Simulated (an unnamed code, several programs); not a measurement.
An ordered 4-atom cell of CdHgS2 on the zincblende lattice (P-4m2), relaxed with r2SCAN in the unnamed code (plane waves, PAW): the symmetry is P-4m2 (No. 115, tetragonal); conventional cell a = 4.181 Å, c = 5.884 Å, 25.71 Å³ an atom. Cd has 4 S at 2.54 Å; S has 2 Cd at 2.54 Å and 2 Hg at 2.57 Å; Hg has 4 S at 2.57 Å. The cell was then scaled with its shape and fractional coordinates held, which makes it stiffer than a relaxed compression. Note: simulated data, non-magnetic, for a generated structure that need not be the stable one.

```
V (Å³/atom)  E (meV/atom)
     24.171         19.09
     25.714          0.00
     26.485          4.16
     27.257         15.59
```

(1) Pass a cubic E = c₀ + c₁u + c₂u² + c₃u³, with u = V − 25.907 Å³, through these points.

(2) Where is the minimum, and what bulk modulus follows?

(3) Predict the energy and the pressure at the withheld volume, 24.942 Å³.

Answers

(1) c₀ = 0.28, c₁ = +2.839, c₂ = 6.987, c₃ = -0.5119 (meV and Å³).

(2) dE/du = 0 at u = -0.199, so V₀ = 25.71 Å³. B = V₀ d²E/dV² = 25.71 × (2c₂ + 6c₃u) = 25.71 × 14.584 = 375 meV/Å³, and 1 meV/Å³ is 0.16022 GPa: 60 GPa. A third-order Birch-Murnaghan fit to all five points gives 25.70 Å³ and 60 GPa.

(3) With u = -0.965: E ≈ 4.51 meV and P = −dE/dV ≈ +1.93 GPa. The run gives 4.45 meV and, from its stress, +1.92 GPa.

Run times: 5 of the runs behind this (r2SCAN single point; inputs of 4 atoms) needed 11 to 12 s of wall time each (median 12 s), on 2 threads of Arm Neoverse V1. Launch command: `dft run input.yaml --threads 2 --pin off --max-ram 2764MiB --backend cpu --events-out ev --progress --plain --runs-dir out`. The hosts were shared, so the times are rough. The unnamed code was a development build.
